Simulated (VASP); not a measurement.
# ScAlN2 in VASP: how settings move the PBEsol single point

Aim: see what changed inputs do to the PBEsol single point of ScAlN2, ordered on the wurtzite lattice with 4 atoms a cell. This is a trial cell built on a prototype, not taken from a measured structure, and it needn't be the compound's ground state.

The runs shown are made with VASP 6.6.1. PAW datasets, plane waves. The calculation is spin-unpolarised, and the structure need not be a phase that has been made.

### 1 Starting point

The cell comes from an earlier relaxation with r2SCAN in another program.

The symmetry is P3m1 (No. 156, trigonal); conventional cell a = 3.322 Å, c = 5.167 Å, 12.35 Å³ an atom. Near Al stand 4 N at 1.88–1.98 Å; near Sc stand 4 N at 2.02–2.16 Å; near N stand 1 Al at 1.88 Å and 3 Sc at 2.02 Å; near N stand 3 Al at 1.98 Å and 1 Sc at 2.16 Å.

As a file:

```
CELL_PARAMETERS angstrom
3.32230 0.00000 0.00000
-1.66115 2.87719 0.00000
0.00000 0.00000 5.16664
ATOMIC_POSITIONS crystal
Al 0.33333 0.66667 0.99899
Sc 0.66667 0.33333 0.48570
N 0.33333 0.66667 0.36206
N 0.66667 0.33333 0.90325
```

### 2 Baseline

Contents of INCAR:

```
ENCUT = 520.000000
SIGMA = 0.010000
EDIFF = 1.00e-07
GGA = PS
PREC = Accurate
IBRION = -1
ISIF = 2
ISMEAR = 0
NBANDS = 20
NELM = 120
NSW = 0
LASPH = .TRUE.
LCHARG = .TRUE.
LELF = .TRUE.
LWAVE = .FALSE.
LREAL = .FALSE.
```

Contents of KPOINTS:

```
KPOINTS created by Atomic Simulation Environment
0
Gamma
12 12 6
0 0 0
```

Contents of POSCAR:

```
Al Sc N
 1.0000000000000000
     3.3222976033129403    0.0000000000287195    0.0000000000000000
    -1.6611488016813416    2.8771941233868019    0.0000000000000000
     0.0000000000000000    0.0000000000000000    5.1666431348404078
 Al  Sc  N
   1   1   2
Cartesian
 -0.0000000000165811  1.9181294156007747 -0.0051965539837872
  1.6611488016481792  0.9590647078147471  2.5094370649767992
 -0.0000000000165811  1.9181294156007747  1.8706353805453531
  1.6611488016481792  0.9590647078147471  4.6667495944323489
```

A file KPOINTS_OPT adds named points for the levels; it doesn't enter the self-consistent loop.

Potentials: the recommended PBE PAW datasets, 24 valence electrons.

Launch:

```
> mpirun -np 1 vasp_std
```

The closing lines of the self-consistent loop in OSZICAR:

```text
DAV:  12    -0.339611225716E+02   -0.17607E-05   -0.89082E-05  6432   0.100E-01    0.105E-02
DAV:  13    -0.339611229283E+02   -0.35677E-06   -0.58974E-06  6252   0.227E-02    0.577E-03
DAV:  14    -0.339611229238E+02    0.45379E-08   -0.61765E-07  4932   0.670E-03
   1 F= -.33961123E+02 E0= -.33961123E+02  d E =-.703192E-15
```

Wall time 2.1 min (1 MPI rank of Intel Xeon Platinum 8488C, shared host); peak memory 0.31 GiB.

It gives: energy (σ→0) -33.9611 eV, pressure -0.86 GPa, gap on the mesh 3.14 eV.

### 3 Try 1

Contents of INCAR:

```
ENCUT = 520.000000
SIGMA = 0.010000
EDIFF = 1.00e-07
GGA = PS
PREC = Accurate
IBRION = -1
ISIF = 2
ISMEAR = 0
NBANDS = 20
NSW = 0
LASPH = .TRUE.
LCHARG = .FALSE.
LWAVE = .FALSE.
LREAL = .FALSE.
NELECT = 24.5
LDAU = .TRUE.
LDAUTYPE = 2
LDAUL = -1 2 -1
LDAUU = 0 1.0 0
LDAUJ = 0 0 0
LMAXMIX = 4
NELM = 80
```

KPOINTS is that of step 2.

POSCAR is that of step 2.

Launch:

```
> mpirun -np 1 vasp_std
```

Printed to the terminal (iteration lines stand in OSZICAR):

```text
POSCAR found type information on POSCAR AlScN
 POSCAR found :  3 types and       4 ions
 -----------------------------------------------------------------------------
|                                                                             |
|                                                                             |
|     You enforced a specific xc type in the INCAR file but a different       |
|     I HOPE YOU KNOW WHAT YOU ARE DOING!                                     |
|                                                                             |
 -----------------------------------------------------------------------------

 LDA part: xc-table for (Slater+PW92), standard interpolation
 POSCAR, INCAR and KPOINTS ok, starting setup
 FFT: planning ... GRIDC
 FFT: planning ... GRID_SOFT
 FFT: planning ... GRID
 WAVECAR not read
 entering main loop
 the old and the new charge density differ
    0.190E+01
```

OSZICAR:

```text
N       E                     dE             d eps       ncg     rms          rms(c)
DAV:   1     0.258278367258E+03    0.25828E+03   -0.12187E+04  4008   0.123E+03
DAV:   2    -0.788239041562E+01   -0.26616E+03   -0.25812E+03  4196   0.390E+02
DAV:   3    -0.360031189893E+02   -0.28121E+02   -0.27370E+02  5972   0.121E+02
DAV:   4    -0.368759152561E+02   -0.87280E+00   -0.86824E+00  6120   0.227E+01
DAV:   5    -0.368856557823E+02   -0.97405E-02   -0.97362E-02  4976   0.206E+00    0.190E+01
DAV:   6    -0.298067487543E+02    0.70789E+01   -0.36897E+01  6512   0.492E+01    0.762E+00
DAV:   7    -0.296381561422E+02    0.16859E+00   -0.23548E+00  6288   0.158E+01    0.562E+00
DAV:   8    -0.295677309371E+02    0.70425E-01   -0.18339E-01  6152   0.410E+00    0.102E+00
DAV:   9    -0.295629670059E+02    0.47639E-02   -0.10828E-02  5448   0.873E-01    0.418E-01
DAV:  10    -0.295625810053E+02    0.38600E-03   -0.46432E-03  6400   0.661E-01    0.178E-01
DAV:  11    -0.295626844604E+02   -0.10346E-03   -0.25456E-04  6016   0.182E-01    0.102E-01
DAV:  12    -0.295626074230E+02    0.77037E-04   -0.29155E-04  6368   0.203E-01    0.104E-02
DAV:  13    -0.295626075840E+02   -0.16102E-06   -0.63691E-06  5440   0.227E-02    0.648E-03
DAV:  14    -0.295626073573E+02    0.22667E-06   -0.72265E-07  5736   0.108E-02    0.303E-03
DAV:  15    -0.295626072761E+02    0.81157E-07   -0.12730E-07  3204   0.368E-03
   1 F= -.29562607E+02 E0= -.29562484E+02  d E =-.246022E-03
```

Parts of OUTCAR:

```text
k-points           NKPTS =    100   k-points in BZ     NKDIM =    100   number of bands    NBANDS=     20

   NELECT =      24.5000    total number of electrons

   dimension x,y,z NGX =    28 NGY =   28 NGZ =   40
   dimension x,y,z NGXF=    56 NGYF=   56 NGZF=   80

  energy-cutoff  :      520.00
  volume of cell :       49.39
      direct lattice vectors                 reciprocal lattice vectors
     3.322297603  0.000000000  0.000000000     0.300996515  0.173780419  0.000000000
    -1.661148802  2.877194123  0.000000000    -0.000000000  0.347560838  0.000000000
     0.000000000  0.000000000  5.166643135     0.000000000  0.000000000  0.193549269

 k-points in reciprocal lattice and weights: KPOINTS created by Atomic Simulation Env
   0.00000000  0.00000000  0.00000000       0.001
   0.08333333 -0.00000000  0.00000000       0.007
   0.16666667 -0.00000000  0.00000000       0.007
   0.25000000 -0.00000000  0.00000000       0.007
   0.33333333 -0.00000000  0.00000000       0.007
   0.41666667 -0.00000000  0.00000000       0.007
   0.50000000 -0.00000000  0.00000000       0.003
   0.08333333  0.08333333  0.00000000       0.007
[... 92 more k-points ...]

 E-fermi :   7.8376

 k-point     1 :       0.0000    0.0000    0.0000
  band No.  band energies     occupation
      1     -42.1007      2.00000
      2     -21.0708      2.00000
      3     -20.7495      2.00000
      4     -20.7495      2.00000
      5      -9.7955      2.00000
      6      -7.7033      2.00000
      7       0.0490      2.00000
      8       2.7674      2.00000
      9       2.7674      2.00000
     10       3.2258      2.00000
     11       3.2258      2.00000
     12       3.7126      2.00000
     13       7.0095      2.00000
     14       9.6282      0.00000
     15       9.6282      0.00000
     16      10.9080      0.00000
     17      11.9416      0.00000
     18      12.9073      0.00000
     19      12.9073      0.00000
     20      13.8240      0.00000

 k-point     2 :       0.0833   -0.0000    0.0000
  band No.  band energies     occupation
      1     -42.0976      2.00000
      2     -21.0668      2.00000
      3     -20.7820      2.00000
      4     -20.7561      2.00000
      5      -9.7225      2.00000
      6      -7.6700      2.00000
      7       0.1288      2.00000
      8       2.6088      2.00000
      9       2.7863      2.00000
     10       2.8547      2.00000
     11       3.2024      2.00000
     12       3.7301      2.00000
     13       7.4410      2.00000
     14       9.4363      0.00000
     15       9.5896      0.00000
     16      10.8182      0.00000
     17      12.1192      0.00000
     18      12.7408      0.00000
     19      12.9352      0.00000
     20      13.5791      0.00000

[... the tables of k-points 3 to 100 left out ...]

  Total        4.8871863      4.8871863      6.1508463      0.0000000      0.0000000      0.0000000
  in kB      158.5452804    158.5452804    199.5396898      0.0000000      0.0000000      0.0000000
  external PRESSURE =     172.2100835 kB  Pullay stress =       0.0000000 kB

 POSITION                                       TOTAL-FORCE (eV/Angst)
 -----------------------------------------------------------------------------------
     -0.00000      1.91813      5.16145         0.000000     -0.000000     -0.031574
      1.66115      0.95906      2.50944        -0.000000     -0.000000      0.033286
     -0.00000      1.91813      1.87064        -0.000000      0.000000     -0.702346
      1.66115      0.95906      4.66675         0.000000     -0.000000      0.700634
 -----------------------------------------------------------------------------------
    total drift:                                0.000000      0.000000     -0.000385

  FREE ENERGIE OF THE ION-ELECTRON SYSTEM (eV)
  ---------------------------------------------------
  free  energy   TOTEN  =       -29.5626072761 eV

  energy  without entropy=      -29.5623612537  energy(sigma->0) =      -29.56248426
```

Run time: 2.1 min. Hardware: 1 MPI rank of Intel Xeon Platinum 8488C, shared host; peak memory 0.25 GiB.

Changed: NELECT = 24.5, LDAU = .TRUE., LDAUTYPE = 2, LDAUL = -1 2 -1, LDAUU = 0 1.0 0, LDAUJ = 0 0 0, LMAXMIX = 4, NELM = 80. The run ends normally. Its total energy is on another scale than the reference's; the pressure goes from -0.9 to 17.2 GPa. The pressure of a charged cell depends on the background and is no physical response. The cell is charged, with a uniform background to balance it.

### 4 Try 2

Contents of INCAR:

```
ENCUT = 520.000000
SIGMA = 0.010000
EDIFF = 1.00e-07
GGA = PS
PREC = Accurate
IBRION = -1
ISIF = 2
ISMEAR = 0
NBANDS = 20
NSW = 0
LASPH = .TRUE.
LCHARG = .FALSE.
LWAVE = .FALSE.
LREAL = .FALSE.
ISYM = 3
ADDGRID = .TRUE.
NELM = 53
```

KPOINTS is that of step 2.

POSCAR is that of step 2.

Launch:

```
> mpirun -np 1 vasp_std
```

Standard output, without the iteration lines:

```text
POSCAR found type information on POSCAR AlScN
 POSCAR found :  3 types and       4 ions
 -----------------------------------------------------------------------------
|                                                                             |
|                                                                             |
|     You enforced a specific xc type in the INCAR file but a different       |
|     I HOPE YOU KNOW WHAT YOU ARE DOING!                                     |
|                                                                             |
 -----------------------------------------------------------------------------

 LDA part: xc-table for (Slater+PW92), standard interpolation
 POSCAR, INCAR and KPOINTS ok, starting setup
 FFT: planning ... GRIDC
 FFT: planning ... GRID_SOFT
 FFT: planning ... GRID
 WAVECAR not read
 entering main loop
|                     _     ____    _    _    _____     _                     |
|                    | |   | |_) | | |  | | | |  __    | |                    |
|                    |_|   |  _ <  | |  | | | | |_ |   |_|                    |
|                     _    | |_) | | |__| | | |__| |    _                     |
|                                                                             |
|                                                                             |
|     internal error in CHECK_FULL_KPOINTS: KPOINTS_FULL not properly         |
|     initialised                                                             |
|                                                                             |
|     If you are not a developer, you should not encounter this problem.      |
|     Please submit a bug report.                                             |
|                                                                             |
 -----------------------------------------------------------------------------

1
```

OSZICAR:

```text
N       E                     dE             d eps       ncg     rms          rms(c)
DAV:   1     0.247340973807E+03    0.24734E+03   -0.12043E+04  4000   0.122E+03
DAV:   2    -0.127010340037E+02   -0.26004E+03   -0.25173E+03  4156   0.380E+02
DAV:   3    -0.403239315748E+02   -0.27623E+02   -0.26806E+02  5920   0.119E+02
DAV:   4    -0.411376463363E+02   -0.81371E+00   -0.81172E+00  6064   0.225E+01
DAV:   5    -0.411473724746E+02   -0.97261E-02   -0.97235E-02  4996   0.216E+00
```

Wall time 36 s (1 MPI rank of Intel Xeon Platinum 8488C, shared host); peak memory 0.3 GiB.

Changed: ISYM = 3, ADDGRID = .TRUE., NELM = 53. VASP stops with an error.

### 5 Comparison

| run | changed | ending | energy change (meV/atom) | pressure (GPa) | gap on the mesh (eV; negative: overlap) | electronic steps | time | usable |
| --- | --- | --- | --- | --- | --- | --- | --- | --- |
| ref. | – | converged | 0 | -0.9 | 3.14 | 14 | 2.1 min | yes |
| 1 | NELECT = 24.5, LDAU = .TRUE., LDAUTYPE = 2, LDAUL = -1 2 -1, LDAUU = 0 1.0 0, LDAUJ = 0 0 0, LMAXMIX = 4, NELM = 80 | converged | – | 17.2 | – | 15 | 2.1 min | no |
| 2 | ISYM = 3, ADDGRID = .TRUE., NELM = 53 | crashed | – | – | – | 5 | 36 s | no |

**Reading.** Of 2 altered inputs, 1 gave no result, 1 ended normally on a faulty or unsound input.
